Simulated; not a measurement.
## Orderings of ZrMo2C3 on the rock salt lattice

These are results of an electronic-structure code, DFT PBE, scalar-relativistic, plane waves, PAW, not measurements. All cells share a 420 eV cutoff and Γ-centred k meshes spaced at most about 0.3 Å⁻¹ (about 0.25 or finer for metals, 2π included). No spin polarisation.

These are static total energies at zero pressure. Each row is a relaxed arrangement of Zr and Mo on shared sites of the rock salt type. The column n gives the unlike atoms among the 12 nearest shared sites, averaged over those sites; energies count from the lowest row.

```csv
row,space group,source,atoms,n (of 12),V (Å³/atom),gap on mesh (eV),ΔE (meV/atom)
1,P-3m1 (No. 164),invented,6,4.00,11.15,0,0.0
2,I4/mmm (No. 139),invented,6,5.33,11.18,0,?
3,C2/m (No. 12),invented,6,6.67,11.26,0,7.1
```

The cell of row 2:

Space group I4/mmm (No. 139). a = 3.172 Å, b = 3.172 Å, c = 13.332 Å, α = 90.00°, β = 90.00°, γ = 90.00°
```tsv
atom	site	symmetry	x	y	z
Zr	2a	4/mmm	0.0000	0.0000	0.0000
Mo	4e	4mm	0.0000	0.0000	0.3341
C	4e	4mm	0.0000	0.0000	0.1715
C	2b	4/mmm	0.5000	0.5000	0.0000
```

Question: Take rows 1 and 3 to fix a model with nearest pairs alone, and estimate the missing value.

Answer: The slope is (7.1 − 0.0)/(6.67 − 4.00) = 2.66 meV/atom for each unlike neighbour. At n = 5.33 that gives 0.0 + (2.66) × (5.33 − 4.00) = 3.5 meV/atom. The computed value is 50.0 meV/atom, so the model is off by -46.5. Nearest pairs aren't enough here: farther pairs and the strain of relaxing around atoms of unlike size count too.

The lowest form computed is outside the table: R3m, 90 meV/atom below the lowest row. Only small cells were tried; in real samples the shared sites are often disordered. Some structure types and database cells were kept out of the candidates from the start, so a known form may be missing.
